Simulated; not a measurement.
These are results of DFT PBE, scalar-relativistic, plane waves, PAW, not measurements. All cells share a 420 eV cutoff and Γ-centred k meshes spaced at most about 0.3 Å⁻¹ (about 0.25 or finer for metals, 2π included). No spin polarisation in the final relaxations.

Temperature and zero-point effects are left out. All come from trial cells, and lower structures may exist.

Problem. These unrelaxed guesses for AlB2P3 are each relaxed within their symmetry. Order them by the energy at which they end, lowest first.
1.

```
Al B P
1.0
     4.14340    0.00000    0.00000
    -2.07170    3.58829    0.00000
     0.00000    0.00000    7.16019
Al B P
1 2 3
Cartesian
  0.0000 0.0000 1.7025
  0.0000 2.3922 0.5244
  2.0717 1.1961 0.5244
  0.0000 0.0000 5.0956
  0.0000 2.3922 4.6682
  2.0717 1.1961 4.6682
```

2.

```
Al B P
1.0
     5.82844    0.00000    0.00000
    -2.91422    5.04758    0.00000
     0.00000    0.00000    3.06607
Al B P
1 2 3
Cartesian
  0.0000 0.0000 1.5330
  0.0000 3.3651 1.5330
  2.9142 1.6825 1.5330
  1.4571 2.5238 0.0000
  2.9142 0.0000 0.0000
  -1.4571 2.5238 0.0000
```

3.

```
Al B P
1.0
     3.19958    0.00000    0.00000
     0.00000    3.19958    0.00000
     0.00000    0.00000    9.23500
Al B P
1 2 3
Cartesian
  1.5998 1.5998 1.5823
  0.0000 0.0000 9.2345
  1.5998 1.5998 4.6321
  0.0000 0.0000 6.2308
  0.0000 0.0000 3.0242
  1.5998 1.5998 7.6187
```

4.

```
Al B P
1.0
     2.58122    1.49027    4.10058
    -2.58122    1.49027    4.10058
     0.00000   -2.98053    4.10058
Al B P
1 2 3
Direct
  0.00000 0.00000 0.00000
  0.62652 0.62652 0.62652
  0.37348 0.37348 0.37348
  0.00000 0.50000 0.00000
  0.50000 0.00000 0.00000
  0.00000 0.00000 0.50000
```

Solution. 3 (ends in P4mm, 0 meV/atom), 1 (ends in P6mm, 147 meV/atom), 2 (ends in P6/mmm, 196 meV/atom), 4 (ends in R-3m, 0.48 eV/atom). Even the lowest end lies +0.55 eV/atom against the elements.

Weakly bound directions are ill-defined at this level, which has no dispersion term (P4mm), and this can change margins and order among such cells. Cells relaxed within their symmetry can be saddle points. Some candidate types were left out of the draw beforehand, so a known form may be missing.

Cost: 4 of the runs behind this (PBE cell relaxation; inputs of 6 atoms) took 1.9 to 3.7 min of wall time each, on one thread of Intel Xeon at 2.5 GHz (Skylake/Cascade Lake). Launch command: `dft run input.yaml --threads 1 --pin off --max-ram 2560MiB --backend cpu --events-out ev --progress --plain --runs-dir out`. The hosts were shared with other jobs. The program was a development build.
